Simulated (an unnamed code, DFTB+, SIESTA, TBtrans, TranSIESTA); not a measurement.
# Transport through C5 chain between two Ag chains (relaxed at zero bias, lead layers held), part 2 of 6

Aim: how much does the transmission of C5 chain between two Ag chains (relaxed at zero bias, lead layers held) hang on the level of theory? The current runs along the third cell vector; the first and last atoms are layers of the leads.

SIESTA 5.4.2, the unnamed code, TranSIESTA 5.4.2, TBtrans 5.4.2 and DFTB+ 25.1 with libNEGF; PBE, numerical atomic orbitals (DZP), PseudoDojo norm-conserving files converted to PSML; other levels are named step by step (the session's first sound run).

So far. Step 2 (Relaxing the channel): The path lists 12 of the run's 13 geometries; the energy of the last one is missing from the table. From the first geometry to the last the energy changes by -0.625 eV.

**3. The same cell by plane waves**

This step: PBE, plane waves with PAW; transmission by layers (unnamed code).

Plane waves have no basis tied to the atoms, so this run checks the orbital bases from outside. It uses PAW potentials and a periodic cell whose end atoms stand for the leads. Level: PBE, plane waves with PAW; transmission by layers.

File input.yaml:

```yaml
crystal:
  lattice:
    - [9.0, 0.0, 0.0]
    - [0.0, 9.0, 0.0]
    - [0.0, 0.0, 32.9084]
  atoms:
    - { symbol: Ag, position: [0.5000000001, 0.5000000001, 0.0404152131] }
    - { symbol: Ag, position: [0.5000000001, 0.5000000001, 0.1212456394] }
    - { symbol: Ag, position: [0.5000000001, 0.5000000001, 0.2020760657] }
    - { symbol: Ag, position: [0.5000000015, 0.4999999997, 0.2803742917] }
    - { symbol: Ag, position: [0.499999997, 0.499999999, 0.3592569246] }
    - { symbol: C, position: [0.5000000007, 0.4999999999, 0.4200465214] }
    - { symbol: C, position: [0.5, 0.5000000002, 0.4594956069] }
    - { symbol: C, position: [0.5000000002, 0.5000000001, 0.4996362701] }
    - { symbol: C, position: [0.4999999996, 0.5000000003, 0.5397746015] }
    - { symbol: C, position: [0.5000000001, 0.5, 0.5792274813] }
    - { symbol: Ag, position: [0.5000000014, 0.5000000014, 0.6400890856] }
    - { symbol: Ag, position: [0.5000000004, 0.4999999998, 0.7192365203] }
    - { symbol: Ag, position: [0.5000000001, 0.5000000001, 0.7979239345] }
    - { symbol: Ag, position: [0.5000000001, 0.5000000001, 0.8787543607] }
    - { symbol: Ag, position: [0.5000000001, 0.5000000001, 0.959584787] }
kpoints:
  mp_grid: { grid: [1, 1, 3] }
hamiltonian:
  xc: pbe
scf:
  occupations: { method: fermi_dirac, width: 0.05 }
output:
  transmission:
    leads: [[0, 1]]
    e_range: [-2.0, 2.0]
    de: 0.05
    kmesh: [1, 1]
    reduced_basis: true
  write_potential: true
  write_density: true
  volumetric_format: npy
```

On the command line:

```
> dft run input.yaml --threads 2 --pin off --max-ram 4096MiB --backend cpu --events-out ev --progress --plain --runs-dir out
```

Numbers of over 12 decimals in the logs are rounded to 6 here.

The log of the run:

```text
Engine: dft, x86_64-unknown-linux-gnu
Pseudopotentials: kind: paw
Pseudopotential: Ag, paw, valence charge 19, recommended cutoff 420 eV (normal), Ag.paw
Pseudopotential: C, paw, valence charge 4, recommended cutoff 420 eV (normal), C.paw
Functional definition: PBE
  parameter kappa = 0.804
  parameter beta = 0.066725
  exchange = pbe_x(kappa = kappa, mu = beta*pi^2/3)
  correlation = pbe_c(beta = beta)
Crystal: 15 atoms, lattice volume = 2665.580 Å³
Basis set: ecut = 420 eV, 51969 PW (Γ)
Bands: 126, of which v1, the nominal top of the filled ones, is band 105 counted from 1 (104 counted from 0)
Symmetry: 8 space group operations
Space group: P4mm (ITA 99), of the structure as read, at distance tolerance 1.4e-4 Å
k-points: 2 of 3 (time reversal used)
Non-local potential: Ag, projectors of the file, l = 0: 3, l = 1: 2, l = 2: 2, l = 3: 1
Non-local potential: C, projectors of the file, l = 0: 2, l = 1: 2, l = 2: 1
PAW form: soft (Blöchl's): semilocal exchange-correlation on the pseudo side does not see the compensation charge
PAW one-centre angular grid: Ag, 590 points (default); XC on 64 Gauss nodes
PAW one-centre angular grid: C, 110 points (default); XC on 64 Gauss nodes
Initial density: superposition of atomic densities (neutral atoms: chi_scale 0, normalization atom), corrected by the library's trained network
Initial wavefunctions: pseudopotential atomic-orbital guess
Functional: x = pbe(κ = 0.804, μ = 0.219515), c = pbe(β = 0.066725)
SCF iter   1: F=—  HF=-77138.944248 eV  |F-HF|=—  |Δ(HF+E_count)|=         —  Δρ=5.57e-3  dr2=4.92e0  ethr=1.77e-3  ⟨swp⟩=8.0  Hψ=1056  notcnv=0
preconditioner: auto → LDOS  [insulator: Δε(μ)=0.438 eV  Ē_g=6.788 eV  σ=0.050 eV  W_gap=0.97  n_scr=262 (ndim 8)  ℏωp=8.2 eV  f_vac=0.791  D(μ)=1.39/eV (n_scr^D=2)  ε∞_Penn≈2.5  β→1.0]
SCF iter   2: F=—  HF=-77138.958748 eV  |F-HF|=—  |Δ(HF+E_count)|=   1.45e-2  Δρ=6.72e-3  dr2=7.12e0  ethr=1.77e-3  ⟨swp⟩=3.0  Hψ=451  notcnv=0  defer=20
SCF iter   3: F=—  HF=-77138.627813 eV  |F-HF|=—  |Δ(HF+E_count)|=   3.31e-1  Δρ=1.21e-3  dr2=1.04e-1  ethr=1.77e-3  ⟨swp⟩=2.0  Hψ=303  notcnv=0  defer=20
SCF iter   4: F=—  HF=-77138.626448 eV  |F-HF|=—  |Δ(HF+E_count)|=   1.37e-3  Δρ=8.77e-4  dr2=5.57e-2  ethr=4.94e-5  ⟨swp⟩=2.0  Hψ=369  notcnv=0  defer=20
SCF iter   5: F=—  HF=-77138.626138 eV  |F-HF|=—  |Δ(HF+E_count)|=   3.10e-4  Δρ=7.82e-4  dr2=4.25e-2  ethr=2.65e-5  ⟨swp⟩=1.0  Hψ=232  notcnv=0  defer=20
SCF iter   6: F=—  HF=-77138.624351 eV  |F-HF|=—  |Δ(HF+E_count)|=   1.79e-3  Δρ=6.63e-4  dr2=3.37e-2  ethr=2.02e-5  ⟨swp⟩=1.0  Hψ=232  notcnv=0  defer=20
SCF iter   7: F=—  HF=-77138.622734 eV  |F-HF|=—  |Δ(HF+E_count)|=   1.62e-3  Δρ=5.00e-4  dr2=1.87e-2  ethr=1.60e-5  ⟨swp⟩=1.0  Hψ=232  notcnv=0  defer=20
SCF iter   8: F=—  HF=-77138.621743 eV  |F-HF|=—  |Δ(HF+E_count)|=   9.91e-4  Δρ=3.62e-4  dr2=1.12e-2  ethr=8.89e-6  ⟨swp⟩=1.0  Hψ=232  notcnv=0  defer=20
SCF iter   9: F=—  HF=-77138.621340 eV  |F-HF|=—  |Δ(HF+E_count)|=   4.03e-4  Δρ=2.65e-4  dr2=4.35e-3  ethr=5.34e-6  ⟨swp⟩=1.0  Hψ=232  notcnv=0  defer=20
SCF iter  10: F=—  HF=-77138.621284 eV  |F-HF|=—  |Δ(HF+E_count)|=   5.60e-5  Δρ=1.88e-4  dr2=2.42e-3  ethr=2.07e-6  ⟨swp⟩=2.0  Hψ=424  notcnv=0  defer=20
SCF iter  11: F=—  HF=-77138.621127 eV  |F-HF|=—  |Δ(HF+E_count)|=   1.57e-4  Δρ=9.29e-5  dr2=4.58e-4  ethr=1.15e-6  ⟨swp⟩=2.0  Hψ=362  notcnv=0  defer=20
SCF iter  12: F=—  HF=-77138.621085 eV  |F-HF|=—  |Δ(HF+E_count)|=   4.22e-5  Δρ=4.88e-5  dr2=1.17e-4  ethr=2.18e-7  ⟨swp⟩=2.0  Hψ=362  notcnv=0  defer=20
SCF iter  13: F=—  HF=-77138.621041 eV  |F-HF|=—  |Δ(HF+E_count)|=   4.43e-5  Δρ=2.35e-5  dr2=3.02e-5  ethr=5.58e-8  ⟨swp⟩=2.0  Hψ=360  notcnv=0  defer=20
SCF iter  14: F=—  HF=-77138.621194 eV  |F-HF|=—  |Δ(HF+E_count)|=   1.53e-4  Δρ=1.39e-5  dr2=1.13e-5  ethr=1.44e-8  ⟨swp⟩=2.0  Hψ=364  notcnv=0  defer=20
SCF iter  15: F=—  HF=-77138.621199 eV  |F-HF|=—  |Δ(HF+E_count)|=   5.20e-6  Δρ=1.07e-5  dr2=6.91e-6  ethr=5.40e-9  ⟨swp⟩=2.0  Hψ=354  notcnv=0  defer=20
SCF iter  16: F=—  HF=-77138.621199 eV  |F-HF|=—  |Δ(HF+E_count)|=   5.62e-7  Δρ=4.62e-6  dr2=1.49e-6  ethr=3.29e-9  ⟨swp⟩=2.0  Hψ=318  notcnv=0  defer=20
SCF iter  17: F=—  HF=-77138.621199 eV  |F-HF|=—  |Δ(HF+E_count)|=   1.45e-7  Δρ=2.19e-6  dr2=4.98e-7  ethr=7.08e-10  ⟨swp⟩=2.0  Hψ=346  notcnv=0  defer=20
SCF iter  18: F=-77138.621199 eV  HF=-77138.621199 eV  |F-HF|=4.47e-8  |Δ(HF+E_count)|=   1.17e-8  Δρ=9.10e-7  dr2=8.65e-8  ethr=4.76e-11  ⟨swp⟩=13.0  Hψ=1065  notcnv=0
SCF 1 converged in 18 iterations: F = -77138.621199 eV  dr2 = 8.65e-8
  greatest PAW one-centre occupation: 1.000 electrons in one spin orbital (limit 2), on the Ag atom at site 4 (counted from 0), in its partial waves of l = 0
transmission: 5 of 44 steps passed
transmission: 9 of 44 steps passed
[...]
transmission: 44 of 44 steps passed
WARN: The output density's exchange-correlation potential varies sharply where the density is thin. Do not read a vacuum level from v_tot or v_xc, or from such a field of the output density. On a cell that repeats whose density bears no net charge and no dipole along the vacuum's axis use v_es (v_loc + v_h of the components); under efield.dipole_correction with no amplitude use v_es + v_field, which holds any externa [...]
SCF converged after 18 iterations
Free energy (F): -77138.621199 eV
Harris-Foulkes:  -77138.621199 eV  (|F-HF|=4.47e-8)
Internal energy: -77138.443873 eV  (E = F + TS)
E sigma→0 (E₀):  -77138.532536 eV
Entropy (-TS):   -0.177326 eV (-11.822 meV/atom)
Fermi energy:    -3.468912 eV
--- Per-component energies (eV) ---
  E_band       = -6243.168463
  E_kinetic    = 5709.780452
  E_local      = -74064.285914  (includes V_loc(G=0)·N_el)
  E_nonlocal   = 953.348675
  E_hartree    = 33972.993111
  E_xc         = -2059.693417
  E_vxc        = -2604.273551  (∫ρ·V_xc dr)
  E_paw        = -39535.548474  (= ΣΔE_a)
  E_vpaw       = -4183.727590  (= ΣTr[D̂ρ^β])
  E_aug_tail   = 0.003191  (compensation charges beyond the density's cutoff)
  E_ewald      = -2115.041498
  E_smearing   = -0.177326  (= −TS)
  E_closure    = 0.000000  (closes the sum)
  Σ components = -77138.621199   (vs F -77138.621199, Δ=0.00e0)
--- Band table (eV) ---
  k-point 0: bands = [... 101 lower, -4.4288, -4.2193, -3.8873, -3.4784, -3.4088, -3.4088, -2.9010, -2.1140, ... 17 higher]
  k-point 1: bands = [... 101 lower, -4.4296, -4.2181, -3.8892, -3.4757, -3.4088, -3.4088, -2.9043, -2.1101, ... 17 higher]
--- Transmission ---
  basis      : 717 plane waves across, 44 finite elements along
  points     : 1, standing for a mesh of 1 x 1
  energies   : 81 from -2.000000 to 2.000000 eV about the Fermi level, 0.050000 eV apart; the leads are filled to 0.000000 eV, and channels, transmission and decay are at 0.000000 eV
  crystal 0  : Ag1, at the sites [0, 1], period 2.6600 Å, over 15.96 Å; its Hamiltonian steps by up to 47.5 meV: too much for a lead, lay more layers or, if its atoms are ordered, name the step of that order
    offset         : up to 0.0000 Å between an atom of the period and one for which it stands
    channels       : 1.000000e0 a spin
    conductance    : none, the energies end too early or step too widely for 300 K: set another output.transmission.e_range or a lower de, or, where they end at an eighth of basis.ecutwfc, a higher one
  junction   : crystal 0 to crystal 0, 0.70 to 30.95 Å
    transmission   : 1.433003e-4 a spin
    conductance    : none, the energies end too early or step too widely for 300 K: set another output.transmission.e_range or a lower de, or, where they end at an eighth of basis.ecutwfc, a higher one
```

Wall time 21 min (2 threads of Intel Xeon Platinum 8559C (Emerald Rapids), shared host); peak memory 3.3 GiB; 35 min of CPU time.

In the SCF lines HF is the Harris–Foulkes energy and dr2 the Hartree energy of the density residual, in eV; the loop may stop once dr2 is under the threshold and the program's other checks hold. Hψ counts applications of the Hamiltonian.

This step gave:

```
free energy                     : -77138.6212 eV
transmission at the Fermi level : 1.43e-4
```

One spin. Table of transmission by energy, zero at the Fermi level:

```tsv
energy (eV)	transmission
-2.000	0.331
-1.800	0.00307
-1.600	0
-1.400	0
-1.200	0
-1.000	1.3e-4
-0.800	8.0e-5
-0.600	8.9e-5
-0.400	1.2e-4
-0.200	1.4e-4
0.000	1.4e-4
0.200	1.3e-4
0.400	1.1e-4
0.600	9.8e-5
0.800	9.0e-5
1.000	8.6e-5
1.200	8.3e-5
1.400	8.3e-5
1.600	8.3e-5
1.800	8.4e-5
2.000	8.6e-5
```

One spin. Open channels of the lead against energy, zero at the Fermi level:

energy (eV), open channels of the lead and a bar:
```
    -2.00       3.00 ##############################
    -1.85       1.00 ##########
    -1.70       0.00 
    -1.60       0.00 
    -1.45       0.00 
    -1.30       0.00 
    -1.15       0.00 
    -1.05       1.00 ##########
    -0.90       1.00 ##########
    -0.75       1.00 ##########
    -0.60       1.00 ##########
    -0.50       1.00 ##########
    -0.35       1.00 ##########
    -0.20       1.00 ##########
    -0.05       1.00 ##########
     0.00       1.00 ##########
     0.05       1.00 ##########
     0.20       1.00 ##########
     0.35       1.00 ##########
     0.50       1.00 ##########
     0.60       1.00 ##########
     0.75       1.00 ##########
     0.90       1.00 ##########
     1.05       1.00 ##########
     1.15       1.00 ##########
     1.30       1.00 ##########
     1.45       1.00 ##########
     1.60       1.00 ##########
     1.70       1.00 ##########
     1.85       1.00 ##########
     2.00       1.00 ##########
```

The transmission at the Fermi level is 1.4e-4.

**4. One principal layer of the lead**

This step: PBE, numerical atomic orbitals (DZP), PseudoDojo norm-conserving files converted to PSML; periodic bulk run (SIESTA 5.4.2).

System of this step: principal layer of the lead. The cell holds 3 atoms: 3 Ag. Cell: a = 9.000 Å, b = 9.000 Å, c = 7.980 Å, α = 90.0°, β = 90.0°, γ = 90.0°. Vacuum lies along a and b. The structure's axis is c.

The half-infinite leads enter through self-energies, which come from the Hamiltonian of one bulk principal layer. This run also gives the lead's Fermi level, to which the junction is matched.

File ELEC.fdf:

```
SystemLabel ELEC
NumberOfAtoms 3
NumberOfSpecies 2
%block ChemicalSpeciesLabel
  1 47 Ag
  2 6 C
%endblock ChemicalSpeciesLabel
LatticeConstant 1.0 Ang
%block LatticeVectors
  9.000000 0.000000 0.000000
  0.000000 9.000000 0.000000
  0.000000 0.000000 7.980000
%endblock LatticeVectors
AtomicCoordinatesFormat Ang
%block AtomicCoordinatesAndAtomicSpecies
  4.500000 4.500000 1.330000 1
  4.500000 4.500000 3.990000 1
  4.500000 4.500000 6.650000 1
%endblock AtomicCoordinatesAndAtomicSpecies
XC.Functional GGA
XC.Authors PBE
PAO.BasisSize DZP
PAO.EnergyShift 0.01 Ry
PAO.SplitNorm 0.15
Mesh.Cutoff 300 Ry
ElectronicTemperature 300 K
Spin non-polarized
MaxSCFIterations 200
SCF.MustConverge true
SCF.DM.Tolerance 0.0001
SCF.H.Tolerance 0.001 eV
SCF.Mixer.Method Pulay
SCF.Mixer.Weight 0.1
SCF.Mixer.History 10
WriteMullikenPop 1
%block kgrid.MonkhorstPack
  1 0 0 0.0
  0 1 0 0.0
  0 0 38 0.0
%endblock kgrid.MonkhorstPack
Diag.ParallelOverK true
TS.HS.Save true
```

On the command line:

```
> OMP_NUM_THREADS=1 mpirun -n 2 siesta ELEC.fdf > dzp.lead.out
```

The log of the run:

```text
[set-up: chosen lines alone; mixer, timer, moment and ruler lines and repeats of a warning are left out throughout]
                           *  WELCOME TO SIESTA  *
reinit: Reading from file ELEC.fdf
reinit: System Label: ELEC
Semicore shell(s) with  8 electrons included in the valence for Ag
%block PAO.Basis                 # Define Basis set
# WARNING: This information might be incomplete!
Ag                    5                    # Species label, number of l-shells
 n=4   0   1                         # n, l, Nzeta
   2.481
   1.000
 n=5   0   2                         # n, l, Nzeta
   6.899      5.057
   1.000      1.000
 n=4   1   1                         # n, l, Nzeta
   2.799
   1.000
 n=5   1   1                         # n, l, Nzeta
   6.899
   1.000
 n=4   2   2                         # n, l, Nzeta
   4.369      2.859
   1.000      1.000
C                     2                    # Species label, number of l-shells
 n=2   0   2                         # n, l, Nzeta
   4.484      3.048
   1.000      1.000
 n=2   1   2 P   1                   # n, l, Nzeta, Polarization, NzetaPol
   5.436      3.692
   1.000      1.000
%endblock PAO.Basis
siesta: System type = chain
initatomlists: Number of atoms, orbitals, and projectors:      3    57    54
redata: Spin configuration                          = none
redata: Mesh Cutoff                                 =   300.0000 Ry
redata: Max. number of SCF Iter                     =      200
Total number of electrons:    57.000000
siesta: k-grid: Number of k-points = 20
Attempting to read DM from file... Failed...
InitMesh: MESH = 96 x 96 x 90 = 829440
InitMesh: Mesh cutoff (required, used) =   300.000   314.456 Ry
[...]
iscf     Eharris(eV)        E_KS(eV)     FreeEng(eV)     dDmax    Ef(eV) dHmax(eV)
   scf:    1   -12604.166376   -12630.587308   -12630.607920  1.592532 -2.130431 16.119128
   scf:    2   -12648.560382   -12640.744767   -12640.755525  0.779220 -3.217904  8.813787
   scf:    3   -12646.080215   -12643.832793   -12643.835399  0.339302 -3.734324  3.520562
   scf:    4   -12644.608542   -12644.356165   -12644.358676  0.166562 -4.059641  0.252267
   scf:    5   -12644.359200   -12644.357810   -12644.360325  0.007022 -4.098247  0.123864
   scf:    6   -12644.358644   -12644.358307   -12644.360826  0.005662 -4.130883  0.020474
   scf:    7   -12644.358333   -12644.358324   -12644.360843  0.001091 -4.134636  0.000817
mix: Pulay -- inversion failed, > SVD [rank/size] 4 / 6
   scf:    8   -12644.358324   -12644.358324   -12644.360843  0.000018 -4.134666  0.000463
SCF Convergence by DM+H criterion
max |DM_out - DM_in|         :     0.0000178930
max |H_out - H_in|      (eV) :     0.0004628693
SCF cycle converged after 8 iterations
[...]
siesta: E_KS(eV) =           -12644.3583
[...]
Max    0.000000    constrained
[...]
siesta: Final energy (eV):
siesta:  Band Struct. =   -1810.823449
siesta:       Kinetic =    4360.586715
siesta:       Hartree =    9395.988394
siesta:         Edftu =       0.000000
siesta:       Eso     =       0.000000
siesta:    Ext. field =       0.000000
siesta:         Exch. =   -1791.401991
siesta:         Corr. =    -100.484602
siesta:     Bulk bias =       0.000000
siesta:   Exch.-corr. =   -1891.886593
siesta:  Ion-electron =  -23379.978572
siesta:       Ion-ion =   -1129.068267
siesta:       Ekinion =       0.000000
siesta: D3 dispersion =       0.000000
siesta:         Total =  -12644.358324
siesta:         Fermi =      -4.134666
[...]
WARNING: BASIS_ENTHALPY and BASIS_HARRIS_ENTHALPY files are deprecated. They will be removed in future releases.
[...]
Mulliken Atomic Populations:
Atom #   charge [q] valence [e]  Species
     1     0.000000   19.000000  Ag
     2     0.000000   19.000000  Ag
     3    -0.000000   19.000000  Ag
--------------------
 Total     0.000000
[...]
Job completed
Job completed
```

Numbers from this step:

```
free energy                                    : -12644.3608 eV
Fermi energy                                   : -4.135 eV
orbitals                                       : 57
largest coupling past the next principal layer : 0 eV
```

SIESTA lists orbital radii in bohr. The longest on the lead's atoms, 6.90 bohr, is 3.65 Å, so two such orbitals overlap up to 7.30 Å; the nearest atoms of layers two apart are 10.64 Å apart. The projectors of the pseudopotentials let the Hamiltonian reach a little farther than the overlap.

A principal layer may touch only the next one. The stored Hamiltonian has no element past the next layer.

(Continued in part 3 of 6.)

[Logs are printed without paths, hosts, clocks, repeated set-up lines and the standing remarks that a program may print on its own settings, such as how far it seeks lower states.]

[Hosts, paths, dates, database ids (printed as entryN), source tags and the programs' standing remarks are cut or masked in the printed files.]

[The hand estimate by Mott's formula is printed only where it lies within 25 % of the full integral.]
